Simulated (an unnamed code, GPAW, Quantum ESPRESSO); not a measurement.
## Simulated XPS, UPS and emission spectra of BN

What would valence photoemission of BN look like, and what sets its shape?

Main program and level: unnamed code, Quantum ESPRESSO 7.5 and GPAW 26.7.0; DFT, PBE, plane-wave PAW, default files, scalar-relativistic, in the first sound run; inputs show where later runs differ.

The database entry behind the starting cell has ideal inner coordinates that were not refined, so it need not match the best structure at ambient conditions.

## 1. Set-up

The structure is hexagonal, space group P6_3mc (No. 186). The conventional cell has a = 2.536 Å, b = 2.536 Å, c = 4.199 Å, α = 90.00°, β = 90.00°, γ = 120.00°. N has 4 B at 1.56 to 1.57 Å nearest. Nearest to B lie 4 N at 1.56 to 1.57 Å. Farther neighbours and most contacts between anions are not listed.

## 2. Self-consistent run, DOS and bands

The base run gives the projected DOS, from which the spectra are built. The DOS is taken on a denser mesh than the density.

input.yaml reads:

```yaml
crystal:
  lattice:
    - [2.536, 0.0, 0.0]
    - [-1.268, 2.196240424, 0.0]
    - [0.0, 0.0, 4.199]
  atoms:
    - { symbol: "N", position: [0.3333333333, 0.6666666667, 0.875] }
    - { symbol: "N", position: [0.6666666667, 0.3333333333, 0.375] }
    - { symbol: B, position: [0.3333333333, 0.6666666667, 0.5] }
    - { symbol: B, position: [0.6666666667, 0.3333333333, 0.0] }
kpoints:
  mp_grid: { grid: [12, 12, 6] }
  band_path:
    path:
      - [[0.0, 0.0, 0.0], [0.5, 0.0, 0.0], [0.333333, 0.333333, 0.0], [0.0, 0.0, 0.0], [0.0, 0.0, 0.5], [0.5, 0.0, 0.5], [0.333333, 0.333333, 0.5], [0.0, 0.0, 0.5]]
      - [[0.5, 0.0, 0.5], [0.5, 0.0, 0.0]]
      - [[0.333333, 0.333333, 0.5], [0.333333, 0.333333, 0.0]]
    npoints: 10
scf:
  occupations: { method: fermi_dirac, width: 0.02 }
  n_extra_bands: 12
hamiltonian:
  xc: pbe
  pseudopotentials: { kind: paw }
output:
  forces: true
  stress: true
  dos:
    projected: true
    de: 0.05
    e_range: [-30, 12]
    nscf_kmesh: { grid: [24, 24, 10] }
  fatbands: true
```

Command:

```bash
$ dft run input.yaml --threads 2 --pin off --max-ram 6144MiB --backend cpu --events-out ev --progress --plain --runs-dir out
```

Numbers of over 12 decimals in the logs are rounded to 6 here.

The log of the run:

```text
scf.n_extra_bands = 12 over 8 filled bands (N_el = 16.0): the run solves 20 bands
Engine: dft, aarch64-unknown-linux-gnu
Pseudopotentials: kind: paw
Pseudopotential: N, paw, valence charge 5, recommended cutoff 420 eV (normal), N.paw
Pseudopotential: B, paw, valence charge 3, recommended cutoff 420 eV (normal), B.paw
Functional definition: PBE
  parameter kappa = 0.804
  parameter beta = 0.066725
  exchange = pbe_x(kappa = kappa, mu = beta*pi^2/3)
  correlation = pbe_c(beta = beta)
Crystal: 4 atoms, lattice volume = 23.387 Å³
Basis set: ecut = 420 eV, 465 PW (Γ), exchange–correlation on 36×36×60 points (8 copies of the dense FFT grid, shifted against one another)
Bands: 20, of which v1, the nominal top of the filled ones, is band 8 counted from 1 (7 counted from 0)
Symmetry: 12 space group operations
Space group: P63mc (ITA 186), of the structure as read, at distance tolerance 2.9e-5 Å
k-points: 76 of 864 (time reversal used)
Non-local potential: N, projectors of the file, l = 0: 2, l = 1: 2, l = 2: 1
Non-local potential: B, projectors of the file, l = 0: 2, l = 1: 2, l = 2: 1
PAW form: soft (Blöchl's): semilocal exchange-correlation on the pseudo side does not see the compensation charge
PAW one-centre angular grid: N, 110 points (default); XC on 64 Gauss nodes
PAW one-centre angular grid: B, 110 points (default); XC on 64 Gauss nodes
Initial density: superposition of atomic densities (neutral atoms: chi_scale 0, normalization atom), corrected by the library's trained network
Initial wavefunctions: pseudopotential atomic-orbital guess
Functional: x = pbe(κ = 0.804, μ = 0.219515), c = pbe(β = 0.066725)
SCF iter   1: F=—  HF=-1084.470307 eV  |F-HF|=—  |Δ(HF+E_count)|=         —  Δρ=3.05e-3  dr2=1.12e-3  ethr=1.77e-3  ⟨swp⟩=4.8  Hψ=6906  notcnv=0  defer=113
preconditioner: auto → none  [insulator: Δε(μ)=5.200 eV  Ē_g=23.621 eV  σ=0.020 eV  W_gap=1.00  n_scr=2 (ndim 8)  ℏωp=30.7 eV  f_vac=0.000  D(μ)=0.00/eV (n_scr^D=0)  ε∞_Penn≈2.7]
SCF iter   2: F=—  HF=-1084.470603 eV  |F-HF|=—  |Δ(HF+E_count)|=   2.95e-4  Δρ=1.24e-3  dr2=1.58e-4  ethr=7.00e-6  ⟨swp⟩=2.9  Hψ=3224  notcnv=0  defer=268
SCF iter   3: F=—  HF=-1084.470756 eV  |F-HF|=—  |Δ(HF+E_count)|=   1.54e-4  Δρ=1.57e-4  dr2=1.87e-6  ethr=9.89e-7  ⟨swp⟩=2.4  Hψ=1855  notcnv=0  defer=268
SCF iter   4: F=—  HF=-1084.470763 eV  |F-HF|=—  |Δ(HF+E_count)|=   6.57e-6  Δρ=1.84e-5  dr2=3.78e-8  ethr=1.17e-8  ⟨swp⟩=2.1  Hψ=1797  notcnv=0  defer=268
iter 5 did not close the SCF: its close was put off for the readings that it lacked (scf_convergence_deferred on its scf_iter line)
SCF iter   5: F=-1084.470763 eV  HF=-1084.470763 eV  |F-HF|=1.46e-9  |Δ(HF+E_count)|=   5.78e-8  Δρ=3.37e-6  dr2=1.10e-9  ethr=2.36e-10  ⟨swp⟩=2.3  Hψ=1785  notcnv=0  defer=268
SCF iter   6: F=-1084.470763 eV  HF=-1084.470763 eV  |F-HF|=2.96e-12  |Δ(HF+E_count)|=   1.66e-9  Δρ=4.56e-7  dr2=2.76e-11  ethr=6.87e-12  ⟨swp⟩=5.1  Hψ=5868  notcnv=0
SCF 1 converged in 6 iterations: F = -1084.470763 eV  dr2 = 2.76e-11
  greatest PAW one-centre occupation: 0.789 electrons in one spin orbital (limit 2), on the N atom at site 1 (counted from 0), in its partial waves of l = 0
NSCF: frozen V_eff on 93 k-points
NSCF: frozen V_eff on 366 k-points
SCF converged after 6 iterations
Free energy (F): -1084.470763 eV
Harris-Foulkes:  -1084.470763 eV  (|F-HF|=2.96e-12)
Internal energy: -1084.470763 eV  (E = F + TS)
E sigma→0 (E₀):  -1084.470763 eV
Fermi energy:    14.102994 eV
--- Per-component energies (eV) ---
  E_band       = 54.695393
  E_kinetic    = 372.608588
  E_local      = -350.527840  (includes V_loc(G=0)·N_el)
  E_nonlocal   = 113.399182
  E_hartree    = 98.591909
  E_xc         = -187.254756
  E_vxc        = -232.937652  (∫ρ·V_xc dr)
  E_paw        = -413.031680  (= ΣΔE_a)
  E_vpaw       = -45.030905  (= ΣTr[D̂ρ^β])
  E_aug_tail   = 0.000204  (compensation charges beyond the density's cutoff)
  E_ewald      = -718.256371
  E_smearing   = -0.000000  (= −TS)
  E_closure    = -0.000000  (closes the sum)
  Σ components = -1084.470763   (vs F -1084.470763, Δ=0.00e0)
--- Forces (eV/Å), atoms counted from 1 ---
  atom   1  N     -0.00000000     0.00000000    -0.05538054
  atom   2  N      0.00000000    -0.00000000    -0.05538054
  atom   3  B     -0.00000000    -0.00000000     0.05537628
  atom   4  B      0.00000000     0.00000000     0.05537628
  max |Σ_I F_I| component: 8.53e-6 eV/Å
--- Stress (GPa, compression-positive) ---
        8.364225       0.000000      -0.000000
        0.000000       8.364225       0.000000
        0.000000       0.000000       7.211428
  P = ⅓ Tr σ = 7.9800 GPa (79.800 kbar)
--- Band table (eV; the first three rows and the last of 76) ---
  k-point 0: bands = [... 4 lower, 9.3605, 11.2472, 11.4939, 11.4939, 19.9482, 19.9482, 20.1246, 21.1760, ... 8 higher]
  k-point 1: bands = [... 4 lower, 9.4785, 10.3398, 11.3168, 11.3168, 20.1480, 20.1480, 20.5056, 21.1679, ... 8 higher]
  k-point 2: bands = [... 4 lower, 9.8153, 9.8153, 10.8671, 10.8671, 20.7040, 20.7040, 20.9628, 21.1476, ... 8 higher]
  k-point 75: bands = [... 4 lower, 3.6778, 3.6778, 8.4436, 8.4436, 20.8846, 20.8846, 21.7440, 21.7440, ... 8 higher]
```

Run time: 7.1 s. Hardware: 2 threads of Arm Neoverse V2, shared host; peak memory 0.31 GiB.

The column dr2 measures how far the density is from self-consistency, as an energy; F and HF (Harris–Foulkes) agree once it is small.

This step gave:

- free energy: -1084.4708 eV
- Fermi energy: 14.10 eV
- symmetry operations: 12
- pressure: 7.980 GPa
- gap on the k-mesh: 5.218 eV
- zero of energy: valence-band maximum
- share of occupied states in no projected shell: 0.0026 of the occupied states in the window
- gap on the path: 5.218 eV
- least direct gap on the path: 8.355 eV
- valence top on path: 0 eV

The electronic bands at the labelled points (eV, zero at the valence-band maximum; v1 is the highest filled band, c1 the lowest empty one):

```csv
point,v4,v3,v2,v1,c1
Γ,-2.13,-0.25,0.00,0.00,8.45
halfway,-3.84,-3.78,-1.61,-1.16,7.38
M,-6.95,-5.03,-4.44,-2.14,6.78
halfway,-6.58,-6.53,-4.62,-3.64,6.42
K,-7.25,-5.51,-5.45,-5.45,5.22
halfway,-5.72,-3.66,-2.21,-1.96,8.46
Γ,-2.13,-0.25,0.00,0.00,8.45
halfway,-1.87,-1.87,-0.38,-0.38,8.89
A,-1.18,-1.18,-1.18,-1.18,9.61
halfway,-4.12,-4.12,-2.69,-2.69,7.99
L,-3.81,-3.81,-3.59,-3.59,6.65
halfway,-5.79,-5.79,-3.21,-3.21,8.05
H,-7.82,-7.82,-3.05,-3.05,9.39
halfway,-4.35,-4.35,-3.50,-3.50,8.93
A,-1.18,-1.18,-1.18,-1.18,9.61
jump to L,-3.81,-3.81,-3.59,-3.59,6.65
halfway,-5.52,-4.70,-3.52,-2.70,6.89
M,-6.95,-5.03,-4.44,-2.14,6.78
jump to H,-7.82,-7.82,-3.05,-3.05,9.39
halfway,-8.28,-6.33,-4.07,-4.07,6.80
K,-7.25,-5.51,-5.45,-5.45,5.22
```

Of the projections kept (N s, N p, B s, B p, not projected), the largest for each band there; the rest of the weight can lie on other orbitals:

```
point        v4        v3        v2        v1        c1
    Γ  N p 0.75  N p 0.88  N p 0.91  N p 0.91  B p 0.89
    M  N p 0.66  N p 0.65  N p 0.62  N p 0.76  B p 0.41
    K  N p 0.62  N p 0.68  N p 0.65  N p 0.65  B p 0.56
    Γ  N p 0.75  N p 0.88  N p 0.91  N p 0.91  B p 0.89
    A  N p 0.81  N p 0.81  N p 0.81  N p 0.81  B p 0.37
    L  N p 0.69  N p 0.69  N p 0.72  N p 0.72  B p 0.56
```

The electronic bands as a text plot (rows in eV, shown from -8.0 to 9.7 only):

```
    9.4 |                        ++++         +++    ++++
    8.6 |+                ++ ++++    ++      +   ++++        +
    7.9 | +++            +  +          +    +
    7.1 |    ++++++                     ++                 ++ +
    6.4 |               +                 ++             ++    +
    5.7 |          ++ ++
    4.9 |            +                                          +
    4.2 |
    3.5 |
    2.7 |
    2.0 |
    1.2 |
    0.5 |
   -0.2 |***                *****
   -1.0 | ***               *    ***                   **
   -1.7 |  * ***          **    ** ***                **
   -2.5 |** **  ***      *******      *              **    **
   -3.2 | *** **        **  *    *   * **  ******** **   **  *
   -3.9 |  * *  *  *   ** *           ******       *     * *  *
   -4.7 |    ******** ** * *      *                **     ***  *
   -5.4 |   *    ** *** * **       ****     *        **** *     *
   -6.2 |     *    ** **          *          *    *        *   *
   -6.9 |      ********* **                      *  *       ***
   -7.6 |    * ****** * **       *     *      ***  *        *   *
         Γ      M    K        Γ   A       L    H       A|L M|H  K
```

The DOS has structure finer than the step of the table below, so its rows give means over 1 eV, whole bins alone (the curve runs from -22.0 to 14.5 eV). Peaks (eV: height): total -15.0: 1.83, -3.1: 2.77, 10.7: 3.07, 12.6: 2.27; N 2p -9.0: 0.944, -7.7: 0.859, -3.1: 1.98, 10.7: 0.535; B 2p 8.1: 0.845, 9.3: 1.01, 10.7: 1.51, 12.6: 0.884; B 2s 10.6: 0.397, 11.7: 0.312, 12.6: 0.459, 14.4: 0.399; N 2s -15.0: 1.08, 8.1: 0.250, 11.1: 0.230.

DOS against E, zero at the valence-band maximum; means over each step; values in states/eV/cell:

| E (eV) | total | N 2p | B 2p | B 2s | N 2s |
| --- | --- | --- | --- | --- | --- |
| -21 | 0.00143 | 8.1e-6 | 5.4e-5 | 7.3e-4 | 6.3e-4 |
| -20 | 0.182 | 0.00604 | 0.0361 | 0.0659 | 0.0736 |
| -19 | 0.354 | 0.0200 | 0.105 | 0.0869 | 0.140 |
| -18 | 0.503 | 0.0333 | 0.162 | 0.0931 | 0.211 |
| -17 | 0.721 | 0.0443 | 0.233 | 0.103 | 0.338 |
| -16 | 1.09 | 0.0434 | 0.357 | 0.105 | 0.582 |
| -15 | 1.14 | 0.0199 | 0.414 | 0.0326 | 0.673 |
| -14 | 0.00202 | 1.2e-5 | 7.3e-4 | 6.2e-6 | 0.00127 |
| -13 | 0 | 0 | 0 | 0 | 0 |
| -12 | 0 | 0 | 0 | 0 | 0 |
| -11 | 0.0237 | 0.0140 | 0.00535 | 0.00379 | 3.4e-4 |
| -10 | 0.521 | 0.320 | 0.0979 | 0.0851 | 0.0154 |
| -9 | 1.31 | 0.796 | 0.270 | 0.185 | 0.0511 |
| -8 | 1.08 | 0.662 | 0.210 | 0.139 | 0.0654 |
| -7 | 1.02 | 0.631 | 0.231 | 0.101 | 0.0544 |
| -6 | 1.18 | 0.750 | 0.290 | 0.0892 | 0.0484 |
| -5 | 1.41 | 0.920 | 0.370 | 0.0720 | 0.0390 |
| -4 | 1.71 | 1.16 | 0.451 | 0.0613 | 0.0321 |
| -3 | 2.06 | 1.47 | 0.519 | 0.0395 | 0.0218 |
| -2 | 1.13 | 0.856 | 0.245 | 0.0137 | 0.00864 |
| -1 | 0.490 | 0.401 | 0.0809 | 0.00290 | 0.00259 |
| 0 | 0.0756 | 0.0662 | 0.00873 | 8.2e-5 | 1.2e-4 |
| 1 | 0 | 0 | 0 | 0 | 0 |
| 2 | 0 | 0 | 0 | 0 | 0 |
| 3 | 0 | 0 | 0 | 0 | 0 |
| 4 | 0 | 0 | 0 | 0 | 0 |
| 5 | 0.00623 | 0.00151 | 0.00342 | 3.0e-6 | 2.5e-6 |
| 6 | 0.0935 | 0.0232 | 0.0497 | 3.9e-4 | 7.5e-4 |
| 7 | 0.970 | 0.117 | 0.479 | 0.0808 | 0.171 |
| 8 | 1.31 | 0.157 | 0.698 | 0.0987 | 0.217 |
| 9 | 1.33 | 0.191 | 0.791 | 0.0717 | 0.154 |
| 10 | 1.01 | 0.147 | 0.557 | 0.112 | 0.0926 |
| 11 | 2.25 | 0.377 | 1.06 | 0.299 | 0.195 |
| 12 | 1.53 | 0.292 | 0.635 | 0.276 | 0.139 |
| 13 | 1.83 | 0.385 | 0.697 | 0.384 | 0.165 |
| 14 | 1.47 | 0.333 | 0.549 | 0.317 | 0.138 |

Simulated valence spectra by photon energy, shown to 13 eV, since a deeper line would dwarf them at some energies; the 100 % can be that line's tail at the edge; this run's widths, added to any smearing of the DOS itself: Gaussian 0.2 eV, Lorentzian 0.1 eV plus 0.03 an eV of depth. Table of intensity by binding energy, zero at the valence-band maximum; values in % of the maximum within 13 eV:

```csv
binding energy (eV),21.2 eV,40.8 eV,150 eV,1486.7 eV,8047.8 eV
-1,0.810,0.855,0.972,1.29,1.24
0,3.58,3.76,3.86,2.74,1.85
1,24.6,25.4,25.4,13.9,6.93
2,52.4,53.1,52.9,31.5,17.6
3,97.1,97.2,97.1,63.6,39.5
4,74.4,74.6,77.4,67.4,52.4
5,60.6,61.1,65.8,70.2,60.7
6,49.6,50.8,58.1,77.6,73.1
7,42.8,44.6,53.5,82.8,81.4
8,41.8,44.4,55.7,94.9,95.1
9,50.0,52.4,63.2,95.4,90.9
10,21.4,22.6,27.6,42.1,39.9
11,3.16,3.62,5.16,12.0,13.0
12,-,1.71,3.45,12.6,14.9
```

Maxima picked by a test of local sharpness, so broad peaks and shoulders can be missing; peaks within 0.45 eV of a curve's cut are left out. Valence peaks, by row:

```
photon energy (eV)  binding energy (eV)  height (% of the maximum within 13 eV)  main shell  its share (%)
              21.2                8.988                                   50.21        N 2p          78.17
              21.2                7.738                                   45.21        N 2p          79.07
              21.2                6.738                                    46.4        N 2p          78.73
              21.2                3.088                                     100        N 2p           81.8
              40.8                15.14                                   24.96        N 2s          64.92
              40.8                8.938                                   52.61        N 2p          81.47
              40.8                7.738                                   47.83        N 2p          81.58
              40.8                6.738                                   48.05        N 2p          82.98
              40.8                3.088                                     100        N 2p          89.26
               150                15.14                                   99.47        N 2s          92.72
               150                8.938                                   63.64        N 2p           67.4
               150                7.738                                   59.52        N 2p          65.61
               150                6.788                                   56.78        N 2p          70.21
               150                3.088                                     100        N 2p          89.33
              1487                15.09                                   521.8        N 2s          98.06
              1487                8.838                                    97.5        N 2s          46.42
              1487                7.738                                     100        N 2s          55.72
              1487                6.838                                   84.32        N 2s           54.8
              1487                3.188                                   67.26        N 2p          51.35
              8048                15.09                                   643.5        N 2s          98.62
              8048                8.738                                   94.13        N 2s          61.52
              8048                7.738                                     100        N 2s          69.11
              8048                6.888                                   82.06        N 2s          70.06
```

Shapes are the site's partial DOS without matrix elements, which overweights lines from ligand s bands. The intensity by emission energy less the core level's binding energy, zero at the valence-band maximum; read off at these points; 7 of 8 lines; values in % of the unpolarised maximum:

```
emission energy less the core level's binding energy (eV)    N K  N K, E along x  N K, E along y  N K, E along z    B K  B K, E along x  B K, E along y
                                                    -21.0  0.246           0.246           0.246           0.248   2.17            2.16            2.16
                                                    -20.0  0.647           0.643           0.643           0.654   8.21            8.13            8.13
                                                    -19.0   1.43            1.42            1.42            1.44   18.9            18.7            18.7
                                                    -18.0   2.23            2.23            2.23            2.22   29.0            28.7            28.7
                                                    -17.0   2.87            2.89            2.89            2.81   41.5            41.2            41.2
                                                    -16.0   2.82            2.81            2.81            2.82   59.2            58.6            58.6
                                                    -15.0   1.73            1.79            1.79            1.60   65.4            69.1            69.1
                                                    -14.0  0.736           0.745           0.745           0.718   9.88            10.4            10.4
                                                    -13.0  0.812           0.799           0.799           0.836   3.25            3.32            3.32
                                                    -12.0   1.29            1.23            1.23            1.39   2.32            2.28            2.28
                                                    -11.0   3.62            2.87            2.87            5.13   3.79            2.95            2.95
                                                    -10.0   22.2            21.7            21.7            23.1   19.3            16.6            16.6
                                                     -9.0   49.0            49.5            49.5            48.2   46.2            47.0            47.0
                                                     -8.0   43.6            44.6            44.6            41.6   38.5            39.0            39.0
                                                     -7.0   43.9            43.2            43.2            45.2   43.6            43.1            43.1
                                                     -6.0   50.9            51.9            51.9            49.1   53.5            55.2            55.2
                                                     -5.0   62.2            68.1            68.1            50.4   68.0            75.9            75.9
                                                     -4.0   77.7            75.5            75.5            82.0   82.1            81.0            81.0
                                                     -3.2   99.2            85.6            85.6             126   99.6            83.6            83.6
                                                     -3.0   98.3            86.3            86.3             122   96.7            82.3            82.3
                                                     -2.0   58.4            62.6            62.6            50.1   46.1            49.9            49.9
                                                     -1.0   28.6            31.0            31.0            23.9   16.4            17.9            17.9
                                                      0.0   5.48            6.80            6.80            2.85   2.43            2.86            2.86
                                                      1.0  0.975            1.01            1.01           0.910  0.688           0.694           0.694
```

Window up to 14.5 eV. Shell moments, by row:

```csv
element,shell,occupied states an atom,centre of occupied part (eV),rms width of occupied part (eV),centre up to the window's top (eV),rms width up to the window's top (eV)
N,2s,1.18,-14.98,3.774,-6,12.58
N,2p,4.108,-5.273,3.043,-1.921,7.265
B,2s,0.6397,-11.12,5.437,1.906,11.99
B,2p,2.043,-8.763,5.69,2.409,10.37
```

(Part 1 of 8 ends here.)

[Logs are printed without paths, hosts, clocks, repeated set-up lines and the standing remarks that a program may print on its own settings, such as how far it seeks lower states.]

[Hosts, paths, dates, database ids (printed as entryN), source tags and the programs' standing remarks are cut or masked in the printed files.]

[Maps of the electrostatic potential energy from the unnamed code leave out the sawtooth potential of an applied field or a dipole correction, so their vacuum need not be flat; work functions include it.]

[Peak lists hold at most the 14 tallest peaks of each spectrum; further lines can be left out.]
